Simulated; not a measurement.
# GaAs: the band gap up the ladder of functionals

An exercise on one series of results from a longer session: the logs are not shown, and one member is left open.

Program: an electronic-structure code. PAW datasets, plane waves. Values at 0 K without nuclear motion; spin polarisation is off, and the phase may be a hypothetical one.

### The cell

The cell was relaxed beforehand with r2SCAN.

In-plane lattice: a = 3.994 Å, b = 3.994 Å, γ = 120.0°; thickness between the outer nuclei 0.52 Å. Ga has 3 As at 2.36 Å; As has 3 Ga at 2.36 Å.

Structure file:

```
Ga As
1.0
     3.99393    0.00000    0.00000
    -1.99697    3.45885    0.00000
     0.00000    0.00000   24.60000
Ga As
1 1
Direct
  0.33333 0.66667 0.32285
  0.66667 0.33333 0.34382
```
Periodic in the plane only; c spans the vacuum.

Set-up of the first run:

input.yaml reads:

```yaml
crystal:
  lattice:
    - [3.9939325464, 0.0, 0.0]
    - [-1.9969662732, 3.4588470462, 0.0]
    - [0.0, 0.0, 24.6]
  atoms:
    - { symbol: Ga, position: [0.3333333333, 0.6666666667, 0.3228457223] }
    - { symbol: As, position: [0.6666666667, 0.3333333333, 0.3438209444] }
  periodic: [true, true, false]
kpoints:
  mp_grid: { grid: [12, 12, 1] }
  band_path:
    path:
      - [0, 0, 0]
      - [0.5, 0, 0]
      - [0.3333333333333, 0.3333333333333, 0]
      - [0, 0, 0]
    npoints: 10
hamiltonian:
  xc: pbe
scf:
  occupations: { method: fermi_dirac, width: 0.02 }
  n_extra_bands: 4
output:
  forces: true
  stress: true
  eigenvalues: true
```

Started as:

```
dft run input.yaml --threads 2 --pin off --max-ram 29491MiB --backend cpu --events-out ev --progress --plain --runs-dir out
```

Among the steps run: PBE bands along the symmetry lines; Single point with r2SCAN; Single point with HSE06; Single point with PBE+SOC; PBE0; Single point with LDA; HSE06+SOC at the same geometry; LC-ωPBE at the same geometry; Single point with r2SCANh.

One table of the session follows, with a row left open; its other results are not shown here.

```
    level  gap (eV)
      PBE      1.20
   r2SCAN      1.67
    HSE06      2.06
  PBE+SOC      1.20
     PBE0      2.70
      LDA         ?
HSE06+SOC      2.06
  LC-ωPBE      6.65
  r2SCANh      2.18
```

**Question.** Estimate the row for LDA.

As computed: gap (eV): 1.01. In the column «gap (eV)» it is the lowest.

Meshes: PBE 12×12×1, r2SCAN 12×12×1, HSE06 6×6×1, PBE+SOC 12×12×1, PBE0 6×6×1, LDA 12×12×1, HSE06+SOC 6×6×1, LC-ωPBE 6×6×1, r2SCANh 6×6×1.

What this shows: LDA gives the least gap, 1.01 eV, and LC-ωPBE the largest, 6.65 eV. PBE reaches 58 % of the HSE06 value, and r2SCAN 81 %. PBE0 lies 0.64 eV above HSE06, which differs from it by screening the long-range exchange.

Limits of these values: Warnings in the runs' records: stress exchange threshold loose, stress scf threshold loose, xc potential rough in thin density.

Timing: 9 timed runs behind this (inputs of 2 atoms) took 5.3 to 48 s of wall time each (median 34 s), on 2 threads of AMD EPYC 7R13 (Zen 3), plus one NVIDIA H100 GPU for 6 of the runs. For example: LDA single point, 5.3 s on 2 threads; PBE band structure, 8 s on 2 threads; r2SCAN single point, 16 s on 2 threads; r2SCANh single point, 37 s on one NVIDIA H100 GPU, with 2 threads; HSE06 single point, 42 s on one NVIDIA H100 GPU, with 2 threads; PBE0 single point, 48 s on one NVIDIA H100 GPU, with 2 threads. This isn't a like-for-like benchmark. The hosts were shared, and the program was a development build.
